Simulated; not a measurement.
Method: DFT PBE, scalar-relativistic, plane waves, PAW. All cells share a 420 eV cutoff and Γ-centred k meshes spaced about 0.3 Å⁻¹ or finer (0.25 for metals, 2π included). No spin polarisation.

These are static total energies at zero pressure.

Compare these two cells of AlB₃P₄, each relaxed at this level.

1. Space group Pmn2_1 (No. 31), orthorhombic, a = 6.759 Å, b = 5.848 Å, c = 5.585 Å. Al has 4 P at 2.30–2.32 Å; around B on a site of symmetry m lie 4 P at 1.97–2.02 Å; around B on a site of symmetry 1 lie 4 P at 1.98–2.05 Å; around P on a site of symmetry m lie 3 B at 2.02–2.05 Å and 1 Al at 2.32 Å; around P on a site of symmetry 1 lie 3 B at 1.97–2.02 Å and 1 Al at 2.30 Å; 1 more site not described.

2. Space group P-4m2 (No. 115), tetragonal, a = 3.345 Å, c = 9.837 Å. Al is surrounded by 4 P at 2.30 Å; around B on a site of symmetry 2mm lie 4 P at 2.00–2.01 Å; around B on a site of symmetry -4m2 lie 4 P at 2.01 Å; P on its first site is surrounded by 4 B at 2.01 Å; around P on its second site lie 2 B at 2.00 Å and 2 Al at 2.30 Å.

**Question.** Which form is favoured at zero pressure, and by what margin per atom?

**Answer.** They are level within the accuracy (under 1 meV/atom apart). Cell 1 has Al and B ordered on wurtzite sites, space group Pmn2_1 (No. 31), 13.8 Å³/atom and a gap of 0.80 eV on its mesh; cell 2 has Al and B ordered on zinc blende sites, space group P-4m2 (No. 115), 13.8 Å³/atom and a gap of 0.51 eV. Both come from trial cells of a structure search.

Kohn–Sham gaps at this level usually fall short of measured ones. With atoms moved at random, cell 1 and cell 2 came back.

Wall time of the runs, where recorded: PBE cell relaxation (2 runs, 8 to 16 atoms), 69 s to 3.3 min each on one thread; PBE phonon run, 7.8 min on 3 threads. They ran on Arm Neoverse V2. Launch command of the longest: `dft run input.yaml --threads 3 --pin off --max-ram 7680MiB --backend cpu --events-out ev --progress --plain --runs-dir out`. This isn't a like-for-like benchmark. The hosts were shared, so the times are rough. The program was a development build.
